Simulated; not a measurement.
The calculation used DFT PBE, scalar-relativistic, plane waves, PAW. Cutoff 420 eV, Γ-centred 18×18×6 mesh (4-atom cell), Gaussian smearing of 0.10 eV, no spin polarisation.

Formation energies are uncorrected and refer to the elements' standard structures at the same level. The references include crystalline Hg.

Task: Find a candidate trigonal metal with formula LiHg, with a formation energy near −0.17 eV/atom and about 22 Å³ per atom, in a cell of 4 atoms. Its symmetry should be P-3m1 (No. 164).

Result: LiHg, space group P-3m1 (No. 164). Around Li lie 3 Hg at 2.82 Å and 9 Li at 3.14–3.30 Å; around Hg lie 3 Li at 2.82 Å and 9 Hg at 3.30–3.32 Å.

```cif
data_structure
_symmetry_space_group_name_H-M 'P 1'
_symmetry_Int_Tables_number 1
_cell_length_a 3.2952
_cell_length_b 3.2952
_cell_length_c 9.3794
_cell_angle_alpha 90.000
_cell_angle_beta 90.000
_cell_angle_gamma 120.000
_cell_volume 88.20
loop_
_atom_site_label
_atom_site_type_symbol
_atom_site_fract_x
_atom_site_fract_y
_atom_site_fract_z
_atom_site_occupancy
Li1 Li 0.66667 0.33333 0.63313 1
Li2 Li 0.33333 0.66667 0.36687 1
Hg1 Hg 0.33333 0.66667 0.85510 1
Hg2 Hg 0.66667 0.33333 0.14490 1
```

The volume per atom is 22.05 Å³ and the density is 7.81 g/cm³. The energy over the elements is −0.17 eV/atom and the gap on the 18×18×6 mesh of the 4-atom cell is 0 eV (a metal).

The structure comes from a generated guess, relaxed at this level; another structure or a mixture of phases may lie lower. Other answers may fit too; this one was computed.

These runs have no spin–orbit coupling, which can matter for Hg. Symmetry constrained the relaxation, so the result can be a saddle point. Another cell of LiHg relaxed alike, in P-6m2, lies 99 meV/atom lower, so this cell isn't the stable form at this level.

Wall times, where recorded: PBE single point (4 atoms), 2 s; PBE cell relaxation (3 runs, 2 to 4 atoms), 13 s to 2.6 min each. They ran on one thread of Arm Neoverse V1. Launch command: `dft run input.yaml --threads 1 --pin off --max-ram 2048MiB --backend cpu --events-out ev --progress --plain --runs-dir out`. The times give a sense of scale, and aren't a controlled comparison. The hosts were shared, so the times are rough. The program was a development build.
